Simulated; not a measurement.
**YOF (PbFCl type): the band gap by level of theory**

All numbers come from an electronic-structure code. All values are calculated for a non-magnetic cell, which may be hypothetical.

The cell is YOF built on the PbFCl prototype; cell and atoms were relaxed with r2SCAN. It is tetragonal, P4/nmm (No. 129); conventional cell a = 3.866 Å, c = 5.495 Å, 13.69 Å³ an atom. O has 4 Y at 2.22 Å; Y has 1 F at 2.21 Å and 4 O at 2.22 Å; F has 1 Y at 2.21 Å.

```
CELL_PARAMETERS angstrom
3.86598 0.00000 0.00000
0.00000 3.86598 0.00000
0.00000 0.00000 5.49522
ATOMIC_POSITIONS crystal
O 0.50000 0.50000 0.00000
O 0.00000 0.00000 0.00000
Y 0.50000 0.00000 0.80292
Y 0.00000 0.50000 0.19708
F 0.50000 0.00000 0.40117
F 0.00000 0.50000 0.59883
```

Relaxed lattice by functional, symmetry kept:
```
functional  k mesh  a (Å)  c (Å)  volume (Å³/atom)
       PBE   6×6×4  3.930  5.501             14.16
    r2SCAN   6×6×4  3.866  5.495             13.69
    PBEsol   6×6×4  3.850  5.457             13.48
       LDA   6×6×4  3.781  5.426             12.93
```

Gaps on the r2SCAN cell, each the least over its mesh and the special points:

| level | k mesh | gap (eV) | kind | edges | least direct gap (eV) |
| --- | --- | --- | --- | --- | --- |
| LDA | 6×6×6 | 4.60 | indirect | A–Z (0.51) → Γ | 4.86 |
| PBE | 6×6×6 | 4.93 | indirect | A–Z (0.50) → Γ | 5.18 |
| PBE+SOC | 6×6×6 | 4.93 | indirect | A–Z (0.51) → Γ | 5.16 |
| r2SCAN | 6×6×6 | 5.46 | indirect | A–Z (0.51) → Γ | 5.71 |
| HSE06 | 4×4×4 | 6.45 | indirect | A–Z (0.51) → Γ | 6.70 |
| DDH-PBE0 | 4×4×4 | 7.60 | indirect | A–Z (0.50) → Γ | 7.86 |
| PBE0 | 4×4×4 | 7.17 | indirect | A–Z (0.51) → Γ | 7.43 |
| Hartree-Fock | 4×4×4 | 14.42 | indirect | A–Z (0.50) → Γ | 14.70 |

PBE: smearing of 0.02 eV; the others have fixed occupations.
Wave cutoffs: 420 eV, 500 eV (r2SCAN).
Points off the special ones are mesh points or PBE's searched band edges, reused at the other levels.

The HSE06 gap is indirect, 6.45 eV (A–Z (0.51 of the way from A) to Γ), below the direct gap of 6.70 eV at Γ. Spin-orbit coupling changes the PBE gap by 0.00 eV, to 4.93 eV.

r2SCAN covers 35 % of the step from PBE to HSE06. For gaps to 0.1 eV, spin-orbit coupling (up to 0.02 eV here) can be left out. All these functionals give a gap of the same kind, indirect.

r2SCAN (ground state on 6×6×4): ε∞: 3.30 along x and y, 2.96 along z. Born charges, averaged over directions: O -2.27, Y +3.60, F -1.32 e. The program notes that the ground state's band table doesn't vouch for all the bands that the response reads. PBE (ground state on 6×6×4): ε∞: 3.50 along x and y, 3.14 along z. Born charges, averaged over directions: O -2.27, Y +3.61, F -1.33 e. The program notes that the ground state's band table doesn't vouch for all the bands that the response reads.

On the PBEsol cell (a = 3.850 Å, c = 5.457 Å), with PBEsol: One optical level at Γ is imaginary (93i cm⁻¹, printed negative): the cell isn't a minimum and would distort. The clamped-ion dielectric constant comes out as 3.55 along x and y, 3.19 along z. Born charges, averaged over directions: O -2.27, Y +3.61, F -1.34 e. The program notes that the ground state's band table doesn't vouch for all the bands that the response reads.

Only the levels marked +SOC include spin-orbit coupling.

The meshes of the hybrids are coarse, so their gaps aren't converged to the digits shown.

Cost: 15 timed runs behind this took 2.3 s to 2.9 min of wall time each (median 32 s), on 2 threads of AMD EPYC 7R13 (Zen 3), plus one NVIDIA H100 GPU for 8 of the runs. For example: LDA single point, 2.3 s on 2 threads; r2SCAN single point, 5.4 s on 2 threads; PBEsol relaxation, 14 s on 2 threads; PBE relaxation, 18 s on 2 threads; r2SCAN relaxation, 32 s on 2 threads; PBE0 single point, 98 s on one NVIDIA H100 GPU, with 2 threads. The times give a sense of scale, and aren't a controlled comparison. The hosts were shared with other jobs. The program was a development build.
